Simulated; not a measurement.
BaF$_{2}$: levels along high-symmetry lines

```
Ba F
1.0
     4.20259    0.00000    0.00000
    -2.10130    3.63955    0.00000
     0.00000    0.00000    5.40998
Ba F
1 2
Direct
  0.00000 0.00000 0.00000
  0.33333 0.66667 0.18130
  0.66667 0.33333 0.81870
```

Atoms are numbered in the order listed.

The conventional cell has a = 4.203 Å, b = 4.203 Å, c = 5.410 Å, α = 90.00°, β = 90.00°, γ = 120.00°. Ba (atom 1) is surrounded by 6 F at 2.62 Å. F (atom 2) has 3 Ba at 2.62 Å as nearest neighbours.

The structure comes from a relaxation in the same program, started in the CdI2 type, and has space group P-3m1. Whether it is a known phase or the ground state wasn't checked.

Spin–orbit coupling is left out, though it moves levels of the heavy atoms by tenths of an eV or more.

All numbers below come from DFT, PBE, all-electron LAPW, scalar-relativistic.

Sampling and basis: a Γ-centred 12×12×7 k mesh, Fermi–Dirac smearing of 0.08 eV, basis error target 0.5 meV/atom, no spin polarisation.

Points in fractions of the reciprocal vectors of this cell: Γ (0, 0, 0), M (0.5, 0, 0), K (0.333, 0.333, 0), A (0, 0, 0.5), L (0.5, 0, 0.5), H (0.333, 0.333, 0.5). The path joins them by straight lines in the order Γ–M–K–Γ–A–L–H–A–L; legs that retrace an earlier one aren't tabulated. Energies are in eV from the top of the valence band.

Q: Is there a gap, and where are the band edges?

A: 5.77 eV, indirect from the line H (0.333, 0.333, 0.5)–A (0, 0, 0.5) to Γ (the direct gap is only 0.02 eV larger).

Q: List the levels between -20 and 8.5 eV at the symmetry points.

A: 
Γ: -18.89, -18.73, -8.28, -8.14 (×2), -1.22 (×2), -0.84, -0.15, -0.02 (×2), 5.77
M: -19.07, -18.89, -8.55, -8.40, -8.13, -0.99, -0.68, -0.26, -0.21, -0.09, -0.04, 7.18, 7.85
K: -19.00 (×2), -8.47, -8.34 (×2), -0.82, -0.34 (×2), -0.25 (×2), -0.09, 7.31, 8.26 (×2)
A: -18.90, -18.72, -8.31, -8.14 (×2), -1.20 (×2), -0.69, -0.35, -0.04 (×2), 7.58, 8.44
L: -19.07, -18.89, -8.58, -8.40, -8.13, -1.07, -0.72, -0.21, -0.17, -0.08, -0.01, 7.52
H: -19.00 (×2), -8.50, -8.34 (×2), -0.78, -0.35 (×2), -0.26 (×2), -0.12, 8.18 (×2)

Cost: the run behind this (3 atoms in its input) took 75 s of wall time on one thread (processor not recorded). The program was a development build.
